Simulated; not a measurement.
PrO, rock salt type; equations of state without spin from built-in PAW hard set, 700 eV.

PBE (k-mesh 19³, smearing 0.061 eV) gives V₀ = 15.036 Å³/atom and B₀ = 144 GPa.

(1) What does r²SCAN give (700 eV, k-mesh 12³, smearing 0.1 eV)?

Results:

(1) V₀ = 15.065 Å³/atom (+0.2 %) and B₀ = 145 GPa (0 %).

The k-mesh is modest, so these values aren't fully converged in k. The open f shell is treated without spin here, so this is a model state and not the ground state. With an open f shell the self-consistent state may not be the lowest one. Potentials made with PBE were used with another functional (at least in: built-in PAW hard set, 700 eV (r²SCAN)).
